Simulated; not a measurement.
## WS: competing structures

All numbers below come from an electronic-structure code, DFT PBE, scalar-relativistic, plane waves, PAW. All cells share a 420 eV cutoff and Γ-centred k meshes spaced at most about 0.3 Å⁻¹ (about 0.25 or finer for metals, 2π included). No spin polarisation.

The zero of energy is the elements' standard structures at the same level; no fitted shifts are applied.

These are static total energies at zero pressure. Only the structures computed here compete, so a lower one can exist. Weakly bound directions are ill-defined at this level, which has no dispersion term (Cmcm), and this can change margins and order among such cells. These runs have no spin–orbit coupling, which can matter for W. The reference form of S is held partly by dispersion forces, which this level lacks.

Invented guesses were relaxed alike, and ends that match in structure were merged. ΔE counts from the first row. Coordination counts S atoms around W (those within 1.25 times the shortest such distance or 1.15 times the sum of covalent radii; a plus sign parts nearer from farther groups). The ends were matched against large subsets of the Crystallography Open Database and the Materials Project, so a missing match doesn't prove that a structure is unreported.

```csv
#,reached from,type and space group,atoms,Å³/atom,coordination,ΔE (meV/atom),gap on mesh (eV),in databases
1,"a relaxed cell, shaken at random and relaxed again",R3m (No. 160),2,16.1,W 4,0,0.00,no match
2,CrB type (Cmcm),Cmcm (No. 63),4,20.2,W 1+4,394,0.00,no match
3,MnAu type (Pm-3m),"caesium chloride, Pm-3m (No. 221)",2,13.6,W 8,434,0.00,-
4,"FeB type (Pnma), changed on relaxing",Pmmn (No. 59),4,14.5,W 6,454,0.00,no match
5,zinc blende type (F-43m),"zinc blende, F-43m (No. 216)",2,19.0,W 4,685,0.00,no match
6,litharge type (P4/nmm),P4/nmm (No. 129),4,15.8,W 4,740,0.00,no match
7,hexagonal BN type (P6_3/mmc),P6_3/mmc (No. 194),4,17.6,W 5,805,0.00,no match
```

The lowest: Space group R3m (No. 160), trigonal, a = 3.029 Å, c = 12.191 Å. W is surrounded by 4 S at 2.36–2.47 Å and 6 W at 3.03 Å; S is surrounded by 4 W at 2.36–2.47 Å and 6 S at 3.03 Å. Its energy over the elements is −0.21 eV/atom. It lies below the elements, which doesn't yet make it stable against other compounds or structures. An observed structure of this formula, if there is one, may be missing.

```cif
data_structure
_symmetry_space_group_name_H-M 'R3m:H'
_symmetry_Int_Tables_number 160
_cell_length_a 3.0289
_cell_length_b 3.0289
_cell_length_c 12.1914
_cell_angle_alpha 90.000
_cell_angle_beta 90.000
_cell_angle_gamma 120.000
_cell_volume 96.87
loop_
_atom_site_label
_atom_site_type_symbol
_atom_site_symmetry_multiplicity
_atom_site_Wyckoff_symbol
_atom_site_fract_x
_atom_site_fract_y
_atom_site_fract_z
_atom_site_occupancy
W1 W 3 a 0.00000 0.00000 0.02398 1
S1 S 3 a 0.00000 0.00000 0.22682 1
```

The second: Space group Cmcm (No. 63), orthorhombic, a = 2.934 Å, b = 13.718 Å, c = 4.012 Å. Around W lie 1 S at 2.27 Å, 4 S at 2.65 Å and 6 W at 2.82–2.93 Å; S has 1 W at 2.27 Å, 4 W at 2.65 Å and 2 S at 2.93 Å. Counting S atoms around W, the first has W 4 and the second has W 1+4. Cells relaxed within their symmetry can be saddle points. Some types were kept out of the candidates beforehand, so the set may lack a known form.

Only the R3m cell is bound relative to the elements: the next structure lies 394 meV/atom higher, more than the whole binding of 0.21 eV/atom. Coordination number doesn't explain the order, since fourfold W occurs both in the lowest cell and in much higher ones. The R3m cell in fact keeps the connectivity of zinc blende, but is stretched along one threefold axis and contracted across it, which brings each W to six W neighbours at 3.03 Å.

Formally divalent W keeps four d electrons that W–S bonding doesn't use. The distortion probably pays because it lets these electrons delocalise within the W layers, although each contact is long for a W–W bond. Partly filled d bands also fit the absence of a gap. Density alone isn't decisive, as the compact caesium chloride cell lies well above R3m.

The modest binding suggests that WS would disproportionate into W and the strongly bound disulfide WS₂, the familiar tungsten sulfide, so R3m is better read as a favourable bonding pattern than as a likely bulk phase.
